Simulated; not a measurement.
# TiTe (Fm-3m): further runs

The runs below take TiTe through relaxation of cell and atoms, with PBE, PBE+D3(BJ), PBE+D4, LDA.

All numbers are computed with an electronic-structure code; they aren't measurements. Logs are shortened: lines on timing, memory, paths and dates and some standing lists are left out, and cuts for length are marked.

## 1. The structure

It takes space group Fm-3m (No. 225, cubic). The conventional cell has a = 6.100 Å, b = 6.100 Å, c = 6.100 Å, α = 90.00°, β = 90.00°, γ = 90.00°. Ti (site symmetry m-3m) is surrounded by 6 Te at 3.05 Å. Around Te (site symmetry m-3m) lie 6 Ti at 3.05 Å.

The cell comes from a database or a generator and needn't be the stable form of this composition.

## 2. Relaxation of cell and atoms, PBE

Contents of input.yaml:

```yaml
crystal:
  lattice:
    - [0.0, 3.05006681, 3.05006681]
    - [3.05006681, 0.0, 3.05006681]
    - [3.05006681, 3.05006681, 0.0]
  atoms:
    - { symbol: Ti, position: [0.5, 0.5, 0.5] }
    - { symbol: Te, position: [0.0, 0.0, 0.0] }
hamiltonian:
  xc: pbe
  pseudopotentials: { kind: paw }
kpoints:
  mp_grid: { grid: [8, 8, 8] }
scf:
  occupations: { method: fermi_dirac, width: 0.05 }
output:
  forces: true
  stress: true
  eigenvalues: true
  write_density: true
  write_potential: true
  elf: true
  volumetric_format: npy
relax:
  f_tol: 0.01
  max_steps: 40
  cell: { stress_tol: 0.05 }
```

Potentials or basis: built-in PAW.

Command:

```bash
dft run input.yaml --threads 2 --pin off --max-ram 5632MiB --backend cpu --events-out ev --progress --plain --runs-dir out
```

Output:

```text
Warning: RAYON_NUM_THREADS=2 ignored (pool sized by the plan → 2); use --threads N
Engine: dft, aarch64-unknown-linux-gnu
Pseudopotentials: kind: paw
Pseudopotential: Ti, paw, valence charge 12, recommended cutoff 420 eV (normal), Ti.paw
Pseudopotential: Te, paw, valence charge 16, recommended cutoff 420 eV (normal), Te.paw
Functional definition: PBE
  parameter kappa = 0.804
  parameter beta = 0.06672455060314922
  exchange = pbe_x(kappa = kappa, mu = beta*pi^2/3)
  correlation = pbe_c(beta = beta)
Crystal: 2 atoms, lattice volume = 56.749 Å³
Basis set: ecut = 420 eV, 1067 PW (Γ), exchange–correlation on 60×60×60 points (8 copies of the dense FFT grid, shifted against one another)
Bands: 18, of which v1, the nominal top of the filled ones, is band 14 counted from 1 (13 counted from 0)
Symmetry: 48 space group operations
Space group: Fm-3m (ITA 225), of the structure as read, at distance tolerance 3.8e-5 Å
k-points: 29 of 512
Non-local potential: Ti, projectors of the file, l = 0: 3, l = 1: 2, l = 2: 3, l = 3: 1
Non-local potential: Te, projectors of the file, l = 0: 2, l = 1: 2, l = 2: 2, l = 3: 2
PAW form: soft (Blöchl's): semilocal exchange-correlation on the pseudo side does not see the compensation charge
PAW one-centre angular grid: Ti, 590 points (default); XC on 64 Gauss nodes
PAW one-centre angular grid: Te, 590 points (default); XC on 64 Gauss nodes
Initial density: superposition of atomic densities (neutral atoms: chi_scale 0, normalization atom), corrected by the library's trained network
Initial wavefunctions: pseudopotential atomic-orbital guess
Functional: x = pbe(κ = 0.804, μ = 0.2195149727645171), c = pbe(β = 0.06672455060314922)
SCF iter   1: F=—  HF=-9479.809910 eV  |F-HF|=—  |Δ(HF+E_count)|=         —  Δρ=1.25e-3  dr2=4.86e-4  ethr=1.77e-3  ⟨swp⟩=6.0  Hψ=5874  notcnv=0
automatic band count: the SCF goes on with 22 bands, as 18 were too few: the levels above may hold too much charge
preconditioner: auto → Kerker (q_TF=auto, 2.425 Å⁻¹)  [metal: Δε(μ)=0.019 eV  Ē_g=7.653 eV  σ=0.050 eV  W_gap=0.09  n_scr=14 (ndim 8)  ℏωp=15.6 eV  f_vac=0.000  D(μ)=4.81/eV (n_scr^D=58)]
SCF iter   2: F=—  HF=-9479.809806 eV  |F-HF|=—  |Δ(HF+E_count)|=   1.04e-4  Δρ=7.67e-4  dr2=1.70e-4  ethr=1.73e-6  ⟨swp⟩=2.1  Hψ=1257  notcnv=0  defer=3
SCF iter   3: F=—  HF=-9479.810143 eV  |F-HF|=—  |Δ(HF+E_count)|=   3.37e-4  Δρ=1.85e-4  dr2=1.17e-5  ethr=6.08e-7  ⟨swp⟩=3.0  Hψ=1227  notcnv=0  defer=3
SCF iter   4: F=—  HF=-9479.810143 eV  |F-HF|=—  |Δ(HF+E_count)|=   5.40e-7  Δρ=8.73e-5  dr2=2.79e-6  ethr=4.18e-8  ⟨swp⟩=2.0  Hψ=1013  notcnv=0  defer=3
iter 5 did not close the SCF: its close was put off for the readings that it lacked (scf_convergence_deferred on its scf_iter line)
SCF iter   5: F=-9479.810145 eV  HF=-9479.810146 eV  |F-HF|=3.43e-8  |Δ(HF+E_count)|=   2.18e-6  Δρ=1.54e-5  dr2=9.10e-8  ethr=9.98e-9  ⟨swp⟩=2.0  Hψ=1021  notcnv=0  defer=3
[... 65 lines left out ...]
SCF iter   6: F=-9480.288444 eV  HF=-9480.288444 eV  |F-HF|=3.64e-12  |Δ(HF+E_count)|=  9.09e-12  Δρ=6.07e-8  dr2=2.15e-12  ethr=1.00e-12  ⟨swp⟩=6.4  Hψ=2574  notcnv=0
SCF 6 converged in 6 iterations: F = -9480.288444 eV  dr2 = 2.15e-12
relax step   6: F+E_penalty+E_count = -9480.28844433 eV  Δ(F+E_penalty+E_count) = +1.544e-3 eV  max|allowed force component| = 2.472e-29 eV/Å  Δτ_max = 0.0000 Å  P = -0.008 GPa  Ω = 45.137 Å³  stress off target by 8.43e-3 GPa  SCF on the basis re-selected at this cell (its energy is not comparable with the rows above)  (6 SCF iters)
basis re-selected at this cell: Δ(F+E_penalty+E_count) = +1.544e-3 eV, ΔP = +0.001 GPa vs the last step (what re-selecting the basis moved, of the pressure what is left beyond the Pulay correction that the steps carried, after the strain that the cell walked since its last selection, with what the two solves' SCF thresholds leave and, on support functions, any second-order correction that the steps lacked; it is no measure of the basis error at this ecutwfc). The dense FFT grid was sized anew with the basis: this SCF ran on 27×27×27 points, the steps before it on 30×30×30, so part of this shift can come from that change (see relax.cell in the input reference). This SCF's stress stands 8.43e-3 GPa from its target on what of the cell is left free (relax.cell.stress_tol is 5.00e-2 GPa) and its largest allowed force component is 2.47e-29 eV/Å (relax.f_tol is 1.00e-2 eV/Å): within both
SCF converged after 6 iterations
Free energy (F): -9480.288444 eV
Harris-Foulkes:  -9480.288444 eV  (|F-HF|=3.64e-12)
Internal energy: -9480.260279 eV  (E = F + TS)
E sigma→0 (E₀):  -9480.274362 eV
Entropy (-TS):   -0.028165 eV (-14.082 meV/atom)
Fermi energy:    13.321468 eV
--- Per-component energies (eV) ---
  E_band       = -377.354717
  E_kinetic    = 454.380885
  E_local      = -1912.715150  (includes V_loc(G=0)·N_el)
  E_nonlocal   = -298.694053
  E_hartree    = 1080.164542
  E_xc         = -221.962900
  E_vxc        = -226.542995  (∫ρ·V_xc dr)
  E_paw        = -5712.161200  (= ΣΔE_a)
  E_vpaw       = -554.112430  (= ΣTr[D̂ρ^β])
  E_aug_tail   = -0.000040  (compensation charges beyond the density's cutoff)
  E_ewald      = -2869.272365
  E_smearing   = -0.028165  (= −TS)
  E_closure    = -0.000000  (closes the sum)
  Σ components = -9480.288444   (vs F -9480.288444, Δ=0.00e0)
--- Forces (eV/Å), atoms counted from 1 ---
  atom   1  Ti     0.00000000    -0.00000000    -0.00000000
  atom   2  Te     0.00000000    -0.00000000     0.00000000
  max |Σ_I F_I| component: 5.15e-29 eV/Å
--- Stress (GPa, compression-positive) ---
       -0.008429      -0.000000      -0.000000
       -0.000000      -0.008429      -0.000000
       -0.000000      -0.000000      -0.008429
  P = ⅓ Tr σ = -0.0084 GPa (-0.084 kbar)
--- Band table (eV; the first three rows and the last of 29) ---
  k-point 0: bands = ["-44.3963", "-24.5176", "-24.5176", "-24.4901", "-24.4901", "-24.4901", "-20.6899", "-20.6899", "-20.6899", "-0.4633", "11.9582", "11.9582", "11.9582", "12.5502", "12.5502", "12.5502", "12.8356", "12.8356", "16.5137", "20.0268", "21.7585", "21.7585"]
  k-point 1: bands = ["-44.3960", "-24.5186", "-24.5186", "-24.4900", "-24.4897", "-24.4897", "-20.6946", "-20.6886", "-20.6886", "-0.2965", "10.5416", "11.1257", "11.1257", "12.7202", "12.7202", "12.9943", "13.7839", "13.7839", "17.3995", "19.7112", "21.3566", "21.3566"]
  k-point 2: bands = ["-44.3953", "-24.5211", "-24.5211", "-24.4897", "-24.4886", "-24.4886", "-20.7057", "-20.6856", "-20.6856", "0.1609", "8.6172", "10.2522", "10.2522", "13.0589", "13.0589", "13.2626", "15.0767", "15.0767", "17.4296", "20.0137", "20.0137", "20.5578"]
  k-point 28: bands = ["-44.3939", "-24.5208", "-24.5169", "-24.4882", "-24.4882", "-24.4842", "-20.7088", "-20.7088", "-20.6941", "1.2517", "8.1615", "8.1615", "8.7424", "13.4573", "13.4573", "13.7118", "14.0345", "14.3335", "19.0469", "19.5611", "20.2251", "20.2251"]
--- Relaxed structure (5 steps of the walk, 5 accepted, 1 SCFs on fresh bases) ---
  F+E_penalty+E_count = -9480.28844433 eV   max|allowed force component| = 2.472e-29 eV/Å   (the final SCF, on the basis selected at the relaxed cell)
  cell:  # Å, volume = 45.1365 Å³
    - [-2.609785859145334e-33, 2.825959847981779, 2.825959847981779]
    - [2.825959847981779, -3.761021485734433e-33, 2.825959847981779]
    - [2.825959847981779, 2.825959847981779, -3.869298137480089e-34]
  atoms:
    - { symbol: Ti, position: [0.5, 0.5, 0.5] }
    - { symbol: Te, position: [1.3154971024072931e-36, -5.261988409750307e-36, -3.420292466344414e-35] }
```

It took 6.3 s on 2 threads of Arm Neoverse V2, shared host; peak memory 0.35 GiB.

What came out:

```
Free energy                            : -9480.2884 eV
Relaxed volume                         : 22.57 Å³/atom
Relaxed cell                           : a = 3.997 Å, b = 3.997 Å, c = 3.997 Å, α = 60.00°, β = 60.00°, γ = 60.00°
Space group after relaxing (to 0.05 Å) : Fm-3m (No. 225)
Energy gained by relaxing              : 239.1 meV/atom
Ionic steps                            : 6
Pressure after relaxing                : 0.0 GPa
Band gap on the k mesh                 : none (metal or under the smearing width)
```

The path:
```
step  energy change (eV)  largest force (eV/Å)  volume (Å³)
   1              0.0000                0.0000        56.75
   2             -0.4146                0.0000        48.85
   3             -0.4574                0.0000        43.17
   4             -0.4794                0.0000        45.42
   5             -0.4798                0.0000        45.14
   6             -0.4783                0.0000        45.14
```

Final structure:
```
CELL_PARAMETERS angstrom
0.00000 2.82596 2.82596
2.82596 0.00000 2.82596
2.82596 2.82596 0.00000
ATOMIC_POSITIONS crystal
Ti 0.50000 0.50000 0.50000
Te 0.00000 0.00000 0.00000
```

Levels at points of the mesh, in eV from the Fermi level:
| k point | band 12 | band 13 | band 14 | band 15 | band 16 | band 17 |
| --- | --- | --- | --- | --- | --- | --- |
| (0.00, 0.00, 0.00) | -1.36 | -1.36 | -0.77 | -0.77 | -0.77 | -0.49 |
| (0.00, 0.00, -0.50) | -3.82 | -3.82 | 0.35 | 0.35 | 0.60 | 2.30 |
| (0.00, -0.50, -0.50) | -3.33 | -3.33 | -2.02 | 0.02 | 0.71 | 0.71 |

Caveat: the volume moved by over 15 %; the plane-wave basis is chosen anew once the cell has moved, so the energies of steps on either side of that aren't comparable. Spin-orbit coupling is left out, which matters for the levels of Te.

## 3. Relaxation of cell and atoms, PBE+D3(BJ)

Changes to input.yaml since step 2:

```diff
@@ -11,2 +11,3 @@
   pseudopotentials: { kind: paw }
+  dispersion: d3bj
 kpoints:
@@ -19,6 +20,2 @@
   eigenvalues: true
-  write_density: true
-  write_potential: true
-  elf: true
-  volumetric_format: npy
 relax:
```

Potentials or basis: built-in PAW.

Command:

```bash
dft run input.yaml --threads 2 --pin off --max-ram 5632MiB --backend cpu --events-out ev --progress --plain --runs-dir out
```

Output:

```text
Warning: RAYON_NUM_THREADS=2 ignored (pool sized by the plan → 2); use --threads N
[... 9 set-up lines as earlier in the session ...]
Crystal: 2 atoms, lattice volume = 56.749 Å³
Basis set: ecut = 420 eV, 1067 PW (Γ), exchange–correlation on 60×60×60 points (8 copies of the dense FFT grid, shifted against one another)
Bands: 18, of which v1, the nominal top of the filled ones, is band 14 counted from 1 (13 counted from 0)
[... 2 set-up lines as earlier in the session ...]
k-points: 29 of 512
[... 8 set-up lines as earlier in the session ...]
SCF iter   1: F=—  HF=-9480.688633 eV  |F-HF|=—  |Δ(HF+E_count)|=         —  Δρ=1.25e-3  dr2=4.86e-4  ethr=1.77e-3  ⟨swp⟩=6.0  Hψ=5874  notcnv=0
automatic band count: the SCF goes on with 22 bands, as 18 were too few: the levels above may hold too much charge
preconditioner: auto → Kerker (q_TF=auto, 2.425 Å⁻¹)  [metal: Δε(μ)=0.019 eV  Ē_g=7.653 eV  σ=0.050 eV  W_gap=0.09  n_scr=14 (ndim 8)  ℏωp=15.6 eV  f_vac=0.000  D(μ)=4.81/eV (n_scr^D=58)]
SCF iter   2: F=—  HF=-9480.688530 eV  |F-HF|=—  |Δ(HF+E_count)|=   1.04e-4  Δρ=7.67e-4  dr2=1.70e-4  ethr=1.73e-6  ⟨swp⟩=2.1  Hψ=1257  notcnv=0  defer=3
SCF iter   3: F=—  HF=-9480.688866 eV  |F-HF|=—  |Δ(HF+E_count)|=   3.37e-4  Δρ=1.85e-4  dr2=1.17e-5  ethr=6.08e-7  ⟨swp⟩=3.0  Hψ=1227  notcnv=0  defer=3
SCF iter   4: F=—  HF=-9480.688867 eV  |F-HF|=—  |Δ(HF+E_count)|=   5.40e-7  Δρ=8.73e-5  dr2=2.79e-6  ethr=4.18e-8  ⟨swp⟩=2.0  Hψ=1013  notcnv=0  defer=3
[... 71 lines left out ...]
SCF converged after 6 iterations
Free energy (F): -9481.425010 eV
Harris-Foulkes:  -9481.425010 eV  (|F-HF|=0.00e0)
Internal energy: -9481.398447 eV  (E = F + TS)
E sigma→0 (E₀):  -9481.411728 eV
Entropy (-TS):   -0.026563 eV (-13.281 meV/atom)
Fermi energy:    14.152163 eV
--- Per-component energies (eV) ---
  E_band       = -355.793369
  E_kinetic    = 456.382888
  E_local      = -1840.131430  (includes V_loc(G=0)·N_el)
  E_nonlocal   = -298.668900
  E_hartree    = 1054.312811
  E_xc         = -222.790702
  E_vxc        = -227.668260  (∫ρ·V_xc dr)
  E_paw        = -5712.320956  (= ΣΔE_a)
  E_vpaw       = -554.333214  (= ΣTr[D̂ρ^β])
  E_aug_tail   = -0.000051  (compensation charges beyond the density's cutoff)
  E_ewald      = -2917.017470
  E_disp       = -1.164637  (pairwise vdW)
  E_smearing   = -0.026563  (= −TS)
  E_closure    = -0.000000  (closes the sum)
  Σ components = -9481.425010   (vs F -9481.425010, Δ=0.00e0)
--- Forces (eV/Å), atoms counted from 1 ---
  atom   1  Ti     0.00000000    -0.00000000    -0.00000000
  atom   2  Te    -0.00000000     0.00000000    -0.00000000
  max |Σ_I F_I| component: 1.97e-28 eV/Å
--- Stress (GPa, compression-positive) ---
       -0.028989       0.000000       0.000000
        0.000000      -0.028989       0.000000
       -0.000000       0.000000      -0.028989
  P = ⅓ Tr σ = -0.0290 GPa (-0.290 kbar)
--- Band table (eV; the first three rows and the last of 29) ---
  k-point 0: bands = ["-43.5015", "-23.7679", "-23.7679", "-23.7361", "-23.7361", "-23.7361", "-19.8054", "-19.8054", "-19.8054", "0.0792", "12.8534", "12.8534", "12.8534", "13.3011", "13.3011", "13.3011", "13.6309", "13.6309", "17.8198", "20.7994", "22.8680", "22.8680"]
  k-point 1: bands = ["-43.5011", "-23.7692", "-23.7692", "-23.7360", "-23.7356", "-23.7356", "-19.8114", "-19.8037", "-19.8037", "0.2598", "11.3339", "11.9152", "11.9152", "13.4886", "13.4886", "13.8228", "14.6885", "14.6885", "18.6938", "20.6058", "22.4469", "22.4469"]
  k-point 2: bands = ["-43.5002", "-23.7724", "-23.7724", "-23.7357", "-23.7342", "-23.7342", "-19.8256", "-19.7995", "-19.7995", "0.7581", "9.3200", "10.9817", "10.9817", "13.8529", "13.8529", "14.1063", "16.0715", "16.0715", "18.4741", "21.0669", "21.0669", "21.7282"]
  k-point 28: bands = ["-43.4982", "-23.7721", "-23.7668", "-23.7338", "-23.7338", "-23.7286", "-19.8293", "-19.8293", "-19.8103", "1.9544", "8.7971", "8.7971", "9.4242", "14.2930", "14.2930", "14.5924", "14.9201", "15.2792", "20.2841", "20.6878", "21.2602", "21.2602"]
--- Relaxed structure (5 steps of the walk, 5 accepted, 1 SCFs on fresh bases) ---
  F+E_penalty+E_count = -9481.42500966 eV   max|allowed force component| = 1.032e-28 eV/Å   (the final SCF, on the basis selected at the relaxed cell)
  cell:  # Å, volume = 42.9562 Å³
    - [1.7188919092221216e-33, 2.779705153982972, 2.779705153982972]
    - [2.779705153982972, 1.2332392623367607e-33, 2.779705153982972]
    - [2.779705153982972, 2.779705153982972, 1.8836953484110882e-33]
  atoms:
    - { symbol: Ti, position: [0.49999999999999994, 0.49999999999999994, 0.49999999999999994] }
    - { symbol: Te, position: [1.7101462331809138e-35, -1.3154971024529168e-35, -3.9464913073334594e-35] }
```

Wall time 5.9 s (2 threads of Arm Neoverse V2, shared host); peak memory 0.34 GiB.

Results:

```yaml
Free_energy: -9481.4250 eV
Relaxed_volume: 21.48 Å³/atom
Relaxed_cell: a = 3.931 Å, b = 3.931 Å, c = 3.931 Å, α = 60.00°, β = 60.00°, γ = 60.00°
Space_group_after_relaxing_to_0.05_Å: Fm-3m (No. 225)
Energy_gained_by_relaxing: 368.1 meV/atom
Ionic_steps: 6
Pressure_after_relaxing: 0.0 GPa
Band_gap_on_the_k_mesh: none (metal or under the smearing width)
```

The path:
| step | energy change (eV) | largest force (eV/Å) | volume (Å³) |
| --- | --- | --- | --- |
| 1 | 0.0000 | 0.0000 | 56.75 |
| 2 | -0.5594 | 0.0000 | 48.85 |
| 3 | -0.7280 | 0.0000 | 41.72 |
| 4 | -0.7374 | 0.0000 | 43.24 |
| 5 | -0.7380 | 0.0000 | 42.96 |
| 6 | -0.7361 | 0.0000 | 42.96 |

Final structure:
```cif
data_structure
_symmetry_space_group_name_H-M 'P 1'
_symmetry_Int_Tables_number 1
_cell_length_a 3.9311
_cell_length_b 3.9311
_cell_length_c 3.9311
_cell_angle_alpha 60.000
_cell_angle_beta 60.000
_cell_angle_gamma 60.000
_cell_volume 42.96
loop_
_atom_site_label
_atom_site_type_symbol
_atom_site_fract_x
_atom_site_fract_y
_atom_site_fract_z
_atom_site_occupancy
Ti1 Ti 0.50000 0.50000 0.50000 1
Te1 Te 0.00000 0.00000 0.00000 1
```

Levels at points of the mesh, in eV from the Fermi level:
```tsv
k point	band 12	band 13	band 14	band 15	band 16	band 17
(0.00, 0.00, 0.00)	-1.30	-1.30	-0.85	-0.85	-0.85	-0.52
(0.00, 0.00, -0.50)	-3.96	-3.96	0.36	0.36	0.66	2.36
(0.00, -0.50, -0.50)	-3.39	-3.39	-2.21	0.03	0.77	0.77
```

Caveat: the volume moved by over 15 %; the plane-wave basis is chosen anew once the cell has moved, so the energies of steps on either side of that aren't comparable; pairwise dispersion overbinds metals, which lowers pressure and volume.

## 4. Relaxation of cell and atoms, PBE+D4

Changes to input.yaml since step 3:

```diff
@@ -11,3 +11,3 @@
   pseudopotentials: { kind: paw }
-  dispersion: d3bj
+  dispersion: d4
 kpoints:
```

Command:

```bash
dft run input.yaml --threads 2 --pin off --max-ram 5632MiB --backend cpu --events-out ev --progress --plain --runs-dir out
```

Wall time 6 s (2 threads of Arm Neoverse V2, shared host); peak memory 0.35 GiB.

The run converged. Its results:

| Quantity | Value |
| --- | --- |
| Free energy | -9481.0960 eV |
| Relaxed volume | 21.83 Å³/atom |
| Relaxed cell | a = 3.952 Å, b = 3.952 Å, c = 3.952 Å, α = 60.00°, β = 60.00°, γ = 60.00° |
| Space group after relaxing (to 0.05 Å) | Fm-3m (No. 225) |
| Energy gained by relaxing | 313.9 meV/atom |
| Ionic steps | 6 |
| Pressure after relaxing | 0.0 GPa |
| Band gap on the k mesh | none (metal or under the smearing width) |

The path:
```tsv
step	energy change (eV)	largest force (eV/Å)	volume (Å³)
1	0.0000	0.0000	56.75
2	-0.4934	0.0000	48.85
3	-0.6049	0.0000	41.72
4	-0.6284	0.0000	44.06
5	-0.6295	0.0000	43.66
6	-0.6277	0.0000	43.66
```

Final structure:
```
CELL_PARAMETERS angstrom
0.00000 2.79484 2.79484
2.79484 0.00000 2.79484
2.79484 2.79484 0.00000
ATOMIC_POSITIONS crystal
Ti 0.50000 0.50000 0.50000
Te 0.00000 0.00000 0.00000
```

Levels at points of the mesh, in eV from the Fermi level:
```
             k point  band 12  band 13  band 14  band 15  band 16  band 17
  (0.00, 0.00, 0.00)    -1.32    -1.32    -0.82    -0.82    -0.82    -0.51
 (0.00, 0.00, -0.50)    -3.92    -3.92     0.36     0.36     0.64     2.34
(0.00, -0.50, -0.50)    -3.37    -3.37    -2.14     0.03     0.75     0.75
```

Caveat: the volume moved by over 15 %; the plane-wave basis is chosen anew once the cell has moved, so the energies of steps on either side of that aren't comparable; pairwise dispersion overbinds metals, which lowers pressure and volume. The run has no spin-orbit coupling, so splittings on Te are missing.

(Part 1 of 2 ends here.)
